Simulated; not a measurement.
The numbers come from plane-wave PAW DFT: r2SCAN, no spin polarisation, 500 eV, 5×5×5 (shifted by 0, 0.5, 0 steps) k points, fermi-dirac occupations (width 0.0156 eV). Nothing was relaxed.

Computed maps in the lattice plane spanned by a (left to right, 3.93 Å, 12 points from zero) and c (bottom to top, 3.93 Å, 12 points from zero), 90° apart, at height 0.988 along b. The fields are smooth PAW ones with compensation charges, not the true ones near nuclei.

Valence density. Digits on a logarithmic scale: 0 up to 0.03 e/Å³, each further digit a factor of 1.6, 9 from 1.3 e/Å³ up:
```
996699996479
984568864348
664344443356
986322212479
997410002599
998410003699
997410012589
875322222468
543356653345
543589985334
995799997459
997799997579
```

ELF. Ten even steps from '0' (0.00) to '9' (0.82):
```
351499997024
320289983002
110025520012
996100000389
899400001799
599500002797
998300000699
994001100279
320047750013
000499995000
540798898104
341696699024
```

The cell is KMgF$_{3}$. Which atoms lie within 0.2 Å of this plane, and where (fractions of a and c)?

Mg at (0.99, 0.97), F at (0.46, 0.02), F at (0.98, 0.51). The whole cell:
```yaml
crystal:
  lattice:
    - [3.93446, 0.00014, -0.00377]
    - [0.00014, 3.93508, -0.00051]
    - [-0.00377, -0.00051, 3.92700]
  atoms:
    - { symbol: K, position: [0.50363, 0.45313, 0.53045] }
    - { symbol: Mg, position: [0.99498, 0.94457, 0.96711] }
    - { symbol: F, position: [0.45879, 0.99588, 0.01726] }
    - { symbol: F, position: [0.97523, 0.46190, 0.99006] }
    - { symbol: F, position: [0.98187, 0.98823, 0.50960] }
```

Origin: a known structure type with other elements, at an estimated volume, so it need not be a known compound. Caveats: atoms or cell far from equilibrium.

The run behind this (5 atoms in its input) needed 25 s of wall time on one thread (processor not recorded). The program was a development build.
